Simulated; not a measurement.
**Notes on Si2C3**

```
Si C
1.0
     2.35852    2.29457    0.00000
     2.35852   -2.29457    0.00000
    -1.19813    0.00000   -4.71927
Si C
2 3
Cartesian
  3.5737 0.0000 -0.9490
  -0.0548 0.0000 -3.7702
  1.0966 0.0000 -1.2341
  2.4223 0.0000 -3.4852
  1.7595 0.0000 -2.3596
```

Level: PBE, no spin polarisation; 420 eV; 8×8×5 Γ-centred mesh; fermi-dirac occupations (width 0.1 eV); the program, fixed geometry.

Problem. What is the formation energy?

Solution. 1.41 eV an atom against the elements' usual phases (free molecules for gases, crystals otherwise, with no correction for O₂ or N₂), so at this geometry it isn't bound against them. Relaxing would lower it.

Problem. How is the charge shared?

Solution. Bader charges in e: Si +1.19, C -0.87 to -0.64. In the mean Si gives up most and C takes most.

Problem. Metal or insulator?

Solution. It is a metal, with about 1.8 states/eV a cell as the mean within 0.25 eV of the Fermi level, mostly C p (41 %), Si p (30 %) and Si s (17 %).

Problem. What does the stress say?

Solution. The pressure is 7.1 GPa (compression positive), so with the atoms held at these fractions the cell would first expand; the forces are large, so a full relaxation may end otherwise. The principal stresses 3.6, 5.6, 12.1 GPa differ, so its shape would change too.

Problem. Which atom feels the largest force, and which way?

Solution. The largest is on C3 (and as large on other atoms): 4.76 eV/Å, components (-2.54, 0.00, 4.02). It makes 178° with the line to a nearest neighbour, C5 at 1.31 Å, pointing away from it.

Origin: a known structure type with other elements, at an estimated volume, so it need not be a known compound. Caveats: atoms or cell far from equilibrium.

Cost: the run behind this (5 atoms in its input) took 80 s (wall time) on one thread (processor not recorded). The program was a development build.
